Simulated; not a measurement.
The cell is a free-standing honeycomb monolayer of LaSb; cell and atoms were relaxed with r2SCAN. In-plane lattice: a = 5.307 Å, b = 5.307 Å, γ = 120.0°; thickness between the outer nuclei 0.00 Å. Around La lie 3 Sb at 3.06 Å; around Sb lie 3 La at 3.06 Å.

```xyz
2
Lattice="5.3068 0.0000 0.0000 -2.6534 4.5958 0.0000 0.0000 0.0000 24.6000" Properties=species:S:1:pos:R:3 pbc="T T F"
La    0.0000    3.0639    8.2000
Sb    2.6534    1.5319    8.2000
```
The sheet repeats along a and b alone.

3 runs of a plane-wave code on this cell differ in the functional (and in the settings that go with it). Levels are in eV from each run's valence top; v1 is the last filled band, c1 the first empty one.

Run A, mean stress 0.0 N/m (compression positive):
```tsv
point	v2	v1	c1	c2
Γ	-1.02	-0.17	1.41	1.85
M	-0.49	-0.03	1.77	1.80
K	-0.48	0.00	1.55	1.63
```

Run B, mean stress 0.0 N/m (compression positive):
```tsv
point	v2	v1	c1	c2
Γ	-1.07	-0.17	1.82	2.29
M	-0.48	-0.03	2.12	2.23
K	-0.47	0.00	1.80	1.93
```

Run C, mean stress -1.0 N/m (compression positive):
```tsv
point	v2	v1	c1	c2
Γ	-1.01	-0.17	1.32	1.76
M	-0.49	-0.02	1.69	1.70
K	-0.48	-0.01	1.52	1.58
```

Question: Match the runs to LDA, PBE, r2SCAN.

Answer: A is PBE, B is r2SCAN, C is LDA. In order of the gap: LDA 1.32, PBE 1.41, r2SCAN 1.80 eV.

Spin-unpolarised throughout. Whether this structure exists isn't addressed.

No spin-orbit coupling is included; it can move band edges with weight on the heavy atoms by tenths of an eV.

Wall times with 2 atoms in the input: LDA single point, 4.6 s on 2 threads; r2SCAN relaxation, 7.5 s on one NVIDIA H100 GPU, with 2 threads; PBE band structure, 8.1 s on 2 threads; PBE relaxation, 9.3 s on one NVIDIA H100 GPU, with 2 threads; r2SCAN single point, 12 s on 2 threads. They ran on 2 threads of AMD EPYC 7R13 (Zen 3), plus one NVIDIA H100 GPU for 2 of the runs. Each time covers all that its run computed. The hosts were shared with other jobs. The program was a development build.
